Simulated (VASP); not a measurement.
# Tl: kinetic-energy density

Tl, P6_3/mmc (no. 194), 2 atoms in the cell. PBE; PAW potentials Tl_d (PBE set).

## Input

INCAR:
```
PREC = Accurate ; ENCUT = 520
EDIFF = 1E-7 ; ISMEAR = 1
SIGMA = 0.1 ; LREAL = False
LASPH = True ; ALGO = Normal
NELM = 100 ; ISIF = 2
LWAVE = False ; LCHARG = True
LTAU = True
```

KPOINTS:
```
k-points
0
Gamma
  7 7 4
```

POSCAR:
```
Tl
1.0
    3.4560000000      0.0000000000      0.0000000000
   -1.7280000000      2.9929837955      0.0000000000
    0.0000000000      0.0000000000      5.5250000000
Tl
2
Direct
    0.6666666667      0.3333333333      0.7500000000
    0.3333333333      0.6666666667      0.2500000000
```

Commands:
```
cat potpaw_PBE.64/Tl_d/POTCAR > POTCAR
mpirun -np 1 vasp_std > vasp.out
```

## Result

- Kinetic energy of the pseudo orbitals (eV): 451.37

VASP 6.6.1 took 15 s on 1 core (Intel Xeon Platinum 8488C (Sapphire Rapids)), a shared host.
